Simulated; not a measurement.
Theory: DFT PBE, scalar-relativistic, plane waves, PAW. All cells share a 420 eV cutoff and Γ-centred k meshes spaced at most about 0.3 Å⁻¹ (about 0.25 or finer for metals, 2π included). No spin polarisation.

All energies are static (0 K, no zero-point motion).

Question: Order these relaxed structures of Mg₃ZrN₂ by energy, lowest first, with the energy over the lowest of them.
A.

```
Mg Zr N
1.0
     1.60493    0.92661   10.28684
    -1.60493    0.92661   10.28684
     0.00000   -1.85322   10.28684
Mg Zr N
3 1 2
Direct
  0.74839 0.74839 0.74839
  0.25161 0.25161 0.25161
  0.50000 0.50000 0.50000
  0.00000 0.00000 0.00000
  0.62462 0.62462 0.62462
  0.37538 0.37538 0.37538
```

B.

```
Mg Zr N
1.0
     5.46396    0.00000    0.00000
    -2.73198    4.73193    0.00000
     0.00000    0.00000    3.10978
Mg Zr N
3 1 2
Direct
  0.00000 0.50000 0.00000
  0.50000 0.50000 0.00000
  0.50000 0.00000 0.00000
  0.00000 0.00000 0.50000
  0.66667 0.33333 0.50000
  0.33333 0.66667 0.50000
```

C.

```
Mg Zr N
1.0
     3.18269    0.00000    0.00000
    -1.59134    2.75629    0.00000
     0.00000    0.00000   10.49573
Mg Zr N
3 1 2
Direct
  0.33333 0.66667 0.75968
  0.33333 0.66667 0.24032
  0.00000 0.00000 0.50000
  0.00000 0.00000 0.00000
  0.66667 0.33333 0.86889
  0.66667 0.33333 0.13111
```

Answer: A (0 meV/atom), C (68 meV/atom), B (679 meV/atom). Forms: A R-3m; C P-6m2; B P6/mmm. Counting N atoms around Mg and Zr (those within 1.25 times the shortest such distance or 1.15 times the sum of covalent radii, 1.27 where that leaves under three; a plus sign parts nearer from farther groups; the shortest distance is added where it exceeds 1.18 times the sum of covalent radii; a slash parts the counts of unlike sites): A has Mg 2 from 3.8 Å/3, Zr 6; C has Mg 3/6+6 from 4.3 Å, Zr 6; B has Mg 4, Zr 6 from 3.2 Å. All come from invented guesses.

Cells relaxed within their symmetry can be saddle points. Some types were kept out of the candidates beforehand, so the set may lack a known form.
